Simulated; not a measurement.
# Cr, fcc: geometry optimisation

Theory: DFT, PBEsol, plane waves (420 eV) with PAW, scalar-relativistic. (PAW data from PBE, frozen cores regenerated.)

k-point mesh 15×15×15, Fermi-Dirac smearing 0.05 eV, starting moments 1.50 μB. Cell and atoms relax.

Starting structure:

```xyz
1
Lattice="0.0000 1.8167 1.8167 1.8167 0.0000 1.8167 1.8167 1.8167 0.0000" Properties=species:S:1:pos:R:3 pbc="T T T"
Cr    0.0000    0.0000    0.0000
```

**Question.** The pressure at the start is -10.7 GPa. By how much does the volume change?

**Answer.** From 11.99 to 11.46 Å³ per atom, -4.5 %. The final cell has a = 3.579 Å.

**Question.** How much energy does the relaxation gain?

**Answer.** 18.7 meV per atom.

Path of the relaxation (the plane waves are chosen anew near the end, which can shift the energy a little):

| step | E − E(final) (meV/atom) | V (Å³/atom) | P (GPa) | max force (eV/Å) |
| --- | --- | --- | --- | --- |
| 0 | 18.72 | 11.993 | -10.74 | 0.000 |
| 1 | 0.18 | 11.528 | -1.57 | 0.000 |
| 2 | -0.21 | 11.452 | 0.11 | 0.000 |
| 3 | -0.21 | 11.457 | 0.00 | 0.000 |
| 4 | 0.00 | 11.457 | -0.03 | 0.000 |

**Question.** Which magnetic state does it end in?

**Answer.** non-magnetic.

The PBEsol relaxation behind this took 6.7 s (wall time) on 2 threads of Arm Neoverse V2. Launch command: `dft run input.yaml --threads 2 --pin off --max-ram 5120MiB --backend cpu --events-out ev --progress --plain --runs-dir out`. The host was shared with other jobs. The program was a development build.
